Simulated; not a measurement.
A plane-wave DFT run (scalar-relativistic PAW potentials unless the input names others): input and command.

```yaml
crystal:
  lattice:
    - [0.0, 1.57316381, 1.57316381]
    - [1.57316381, 0.0, 1.57316381]
    - [1.57316381, 1.57316381, 0.0]
  atoms:
    - { symbol: Cu, position: [0.0, 0.0, 0.0] }
    - { symbol: O, position: [0.75, 0.75, 0.75] }
basis:
  ecutwfc: 420
kpoints:
  mp_grid: { grid: [22, 22, 22] }
hamiltonian:
  xc: pbe
scf:
  occupations: { method: gaussian, width: 0.1 }
  max_iter: 50
output:
  forces: true
  eigenvalues: true
  stress: true
relax:
  adjacent_minimum: "off"
  f_tol: 0.01
  max_steps: 80
  cell: { stress_tol: 0.05 }
```

```bash
dft run input.yaml --threads 1 --pin off --max-ram 2560MiB --backend cpu --events-out ev --progress --plain --runs-dir out
```

Abridged log:
```
The last accepted step is kept in <dir> (removed where the run ends without a failure and the disk answers)
Pseudopotentials: kind: paw
Pseudopotential: Cu, paw, valence charge 19, recommended cutoff 420 eV (normal)
Pseudopotential: O, paw, valence charge 6, recommended cutoff 420 eV (normal)
Functional definition: PBE
Crystal: 2 atoms, lattice volume = 7.787 Å³
Basis set: ecut = 420 eV, 169 PW (Γ), exchange–correlation on 30×30×30 points (8 copies of the dense FFT grid, shifted against one another)
Bands: 17, of which v1, the nominal top of the filled ones, is band 13 counted from 1 (12 counted from 0)
Symmetry: 24 space group operations
Space group: F-43m (ITA 216), of the structure as read, at distance tolerance 2.0e-5 Å
k-points: 328 of 10648 (time reversal used)
Initial density: superposition of atomic densities (neutral atoms: chi_scale 0, normalization atom), corrected by the library's trained network
Initial wavefunctions: pseudopotential atomic-orbital guess
Functional: x = pbe(κ = 0.804, μ = 0.21951497), c = pbe(β = 0.06672455)
SCF iter   1: F=—  HF=-7159.775077 eV  |F-HF|=—  |Δ(HF+E_count)|=         —  Δρ=2.25e-1  dr2=1.52e0  ethr=1.77e-3  ⟨swp⟩=5.6  Hψ=27274  notcnv=0
SCF iter   2: F=—  HF=-7159.939610 eV  |F-HF|=—  |Δ(HF+E_count)|=   1.65e-1  Δρ=6.96e-2  dr2=1.92e-1  ethr=1.77e-3  ⟨swp⟩=3.4  Hψ=15322  notcnv=0  defer=153
SCF iter   3: F=—  HF=-7159.899311 eV  |F-HF|=—  |Δ(HF+E_count)|=   4.03e-2  Δρ=6.85e-2  dr2=1.50e-1  ethr=7.68e-4  ⟨swp⟩=3.9  Hψ=13327  notcnv=0  defer=153
SCF iter   4: F=—  HF=-7159.978012 eV  |F-HF|=—  |Δ(HF+E_count)|=   7.87e-2  Δρ=3.34e-2  dr2=3.82e-2  ethr=6.01e-4  ⟨swp⟩=3.2  Hψ=11655  notcnv=0  defer=154
SCF iter   5: F=—  HF=-7159.976216 eV  |F-HF|=—  |Δ(HF+E_count)|=   1.80e-3  Δρ=5.81e-3  dr2=1.32e-3  ethr=1.53e-4  ⟨swp⟩=2.1  Hψ=9545  notcnv=0  defer=154
SCF iter   6: F=—  HF=-7159.975732 eV  |F-HF|=—  |Δ(HF+E_count)|=   4.85e-4  Δρ=6.64e-4  dr2=1.64e-5  ethr=5.28e-6  ⟨swp⟩=2.0  Hψ=8128  notcnv=0  defer=154
SCF iter   7: F=—  HF=-7159.975580 eV  |F-HF|=—  |Δ(HF+E_count)|=   1.52e-4  Δρ=5.90e-5  dr2=1.45e-7  ethr=6.57e-8  ⟨swp⟩=2.3  Hψ=9815  notcnv=0  defer=154
SCF iter   8: F=-7159.975580 eV  HF=-7159.975580 eV  |F-HF|=3.77e-10  |Δ(HF+E_count)|=   3.40e-8  Δρ=6.73e-6  dr2=1.53e-9  ethr=4.00e-10  ⟨swp⟩=8.6  Hψ=30077  notcnv=0
SCF 1 converged in 8 iterations: F = -7159.975580 eV  dr2 = 1.53e-9
relax step   1: F+E_penalty+E_count = -7159.97557983 eV  Δ(F+E_penalty+E_count) = +0.000e0 eV  max|allowed force component| = 1.480e-15 eV/Å  Δτ_max = 0.0000 Å  P = +1704.789 GPa  Ω = 7.787 Å³  (8 SCF iters, dr2 threshold 1.00e-7 eV, accepted)
Crystal: 2 atoms, lattice volume = 9.004 Å³
Initial density: handed on by an earlier stage of this run
Initial wavefunctions: those handed on with the density
   ...
SCF iter   4: F=—  HF=-7190.975369 eV  |F-HF|=—  |Δ(HF+E_count)|=   4.68e-8  Δρ=4.76e-5  dr2=3.17e-7  ethr=1.01e-10  ⟨swp⟩=5.8  Hψ=25292  notcnv=0
SCF iter   5: F=-7190.975369 eV  HF=-7190.975369 eV  |F-HF|=1.16e-8  |Δ(HF+E_count)|=   7.63e-8  Δρ=8.43e-6  dr2=1.32e-8  ethr=1.01e-10  ⟨swp⟩=2.2  Hψ=20401  notcnv=0
SCF 20 converged in 5 iterations: F = -7190.975369 eV  dr2 = 1.32e-8
relax step  20: F+E_penalty+E_count = -7190.97536878 eV  Δ(F+E_penalty+E_count) = +6.060e-5 eV  max|allowed force component| = 5.349e-17 eV/Å  Δτ_max = 0.0000 Å  P = +0.002 GPa  Ω = 23.138 Å³  energy of the carried Pulay correction = -6.585e-5 eV  (5 SCF iters, dr2 threshold 2.52e-8 eV, accepted)
SCF iter   1: F=—  HF=-7190.975425 eV  |F-HF|=—  |Δ(HF+E_count)|=         —  Δρ=8.91e-6  dr2=1.48e-8  ethr=1.94e-8  ⟨swp⟩=3.0  Hψ=40205  notcnv=0
SCF iter   2: F=—  HF=-7190.975414 eV  |F-HF|=—  |Δ(HF+E_count)|=   1.11e-5  Δρ=9.91e-6  dr2=1.69e-8  ethr=5.92e-11  ⟨swp⟩=2.1  Hψ=9616  notcnv=0
SCF iter   3: F=—  HF=-7190.975414 eV  |F-HF|=—  |Δ(HF+E_count)|=   1.93e-9  Δρ=5.82e-6  dr2=6.84e-9  ethr=5.92e-11  ⟨swp⟩=1.0  Hψ=5576  notcnv=0
SCF iter   4: F=—  HF=-7190.975414 eV  |F-HF|=—  |Δ(HF+E_count)|=  4.01e-10  Δρ=6.18e-6  dr2=4.91e-9  ethr=2.74e-11  ⟨swp⟩=2.3  Hψ=8064  notcnv=0
SCF iter   5: F=—  HF=-7190.975414 eV  |F-HF|=—  |Δ(HF+E_count)|=   1.36e-9  Δρ=1.10e-6  dr2=1.47e-10  ethr=1.97e-11  ⟨swp⟩=2.3  Hψ=7864  notcnv=0
SCF iter   6: F=-7190.975414 eV  HF=-7190.975414 eV  |F-HF|=3.64e-12  |Δ(HF+E_count)|=  5.18e-11  Δρ=2.01e-7  dr2=4.72e-12  ethr=1.00e-12  ⟨swp⟩=4.0  Hψ=23606  notcnv=0
SCF 21 converged in 6 iterations: F = -7190.975414 eV  dr2 = 4.72e-12
SCF converged after 6 iterations
Free energy (F): -7190.975414 eV
Harris-Foulkes:  -7190.975414 eV  (|F-HF|=3.64e-12)
Internal energy: -7190.962701 eV  (E = F + TS)
E sigma→0 (E₀):  -7190.969057 eV
Entropy (-TS):   -0.012713 eV (-6.356 meV/atom)
Fermi energy:    9.738370 eV
--- Forces (eV/Å), atoms counted from 1 ---
  atom   1  Cu     0.00000000     0.00000000     0.00000000
  atom   2  O      0.00000000     0.00000000     0.00000000
--- Stress (GPa, compression-positive) ---
        0.001718       0.000000       0.000000
        0.000000       0.001718       0.000000
        0.000000       0.000000       0.001718
  P = ⅓ Tr σ = 0.0017 GPa (0.017 kbar)
--- Relaxed structure (17 steps of the walk, 17 accepted, 4 SCFs on fresh bases) ---
  F+E_penalty+E_count = -7190.97541366 eV   max|allowed force component| = 5.060e-17 eV/Å   (the final SCF, on the basis selected at the relaxed cell)
  cell:  # Å, volume = 23.1380 Å³
    - [0.0, 2.26168433, 2.26168433]
    - [2.26168433, 0.0, 2.26168433]
    - [2.26168433, 2.26168433, 0.0]
  atoms:
    - { symbol: Cu, position: [0.0, 0.0, 0.0] }
    - { symbol: O, position: [0.74999999, 0.74999999, 0.74999999] }
```

One setting here is unusual or wrong in general: a lattice far too small (lattice vectors times 0.700). For this cell it did little harm to the result, because the relaxation undid it: the run converged in 147 SCF iterations over all its steps (reference: 38) with an energy at zero smearing within 0.01 meV/atom of the reference's, a relaxed volume of 11.57 Å³/atom, pressure 0.00 GPa, largest force 0.000 eV/Å, no gap on the mesh. A reference run of the cell with lattice vectors 0.0000 2.2474 2.2474; 2.2474 0.0000 2.2474; 2.2474 2.2474 0.0000 Å and the atoms in their places converged, and the end of its own relaxation has a relaxed volume of 11.57 Å³/atom, pressure 0.01 GPa, largest force 0.000 eV/Å, no gap on the mesh.

Time: 4.2 min on 1 thread of Arm Neoverse V1, with other jobs on the host, peak memory 0.44 GiB.